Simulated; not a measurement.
# GaN: a single-point run

The task is a single-point run on GaN. The structure is shown as the input types it. The cell is built on a prototype (rocksalt) and needn't be the phase found in nature.

Method: density functional or hybrid calculation with the settings of its input, plane waves (as first typed).

2 further runs of the same task are left out: 2 that didn't finish.

**1. The system as given**

It takes space group Fm-3m (No. 225, cubic). The conventional cell has a = 4.217 Å, b = 4.217 Å, c = 4.217 Å, α = 90.00°, β = 90.00°, γ = 90.00°. Ga (site symmetry m-3m) is surrounded by 6 N at 2.11 Å. N (site symmetry m-3m) has 6 Ga at 2.11 Å as nearest neighbours.

Structure file:

```xyz
2
Lattice="0.0000 2.1085 2.1085 2.1085 0.0000 2.1085 2.1085 2.1085 0.0000" Properties=species:S:1:pos:R:3 pbc="T T T"
Ga    0.0000    0.0000    0.0000
N     2.1085    2.1085    2.1085
```

**2. Running it**

Contents of input.yaml:

```yaml
crystal:
  lattice:
    - [0.0, 2.108515235, 2.108515235]
    - [2.108515235, 0.0, 2.108515235]
    - [2.108515235, 2.108515235, 0.0]
  atoms:
    - { symbol: Ga, position: [0.0, 0.0, 0.0] }
    - { symbol: "N", position: [0.5, 0.5, 0.5] }
kpoints:
  mp_grid: { grid: [6, 6, 6] }
hamiltonian:
  xc: hse06
scf:
  occupations: { method: fixed }
  n_extra_bands: 4
  max_iter: 59
output:
  forces: true
  stress: true
  eigenvalues: true
basis:
  ecutrho_ratio: 1
```

Run with:

```console
$ dft run input.yaml --threads 4 --pin off --max-ram 3686MiB --backend cpu --events-out ev --progress --plain --runs-dir out
```

What happens when this is run?

The run converged and reported no error, with warnings (cutoff below recommended, stress exchange threshold loose, stress scf threshold loose). It gives a pressure of 63 GPa, which is large; a structure far from rest gives such values too, whatever the setting.

The suspect setting: basis.ecutrho_ratio is 1. The density grid can't hold the products of the orbitals.

Run again and compare: delete basis.ecutrho_ratio (the default then holds).

Time and hardware: of two timed runs behind this (inputs of 2 atoms), the shorter needed 6.9 s of wall time and the longer 8.4 s, on 4 threads of Arm Neoverse N1. Among them: HSE06 single point, 8.4 s. The hosts were shared, and the program was a development build.
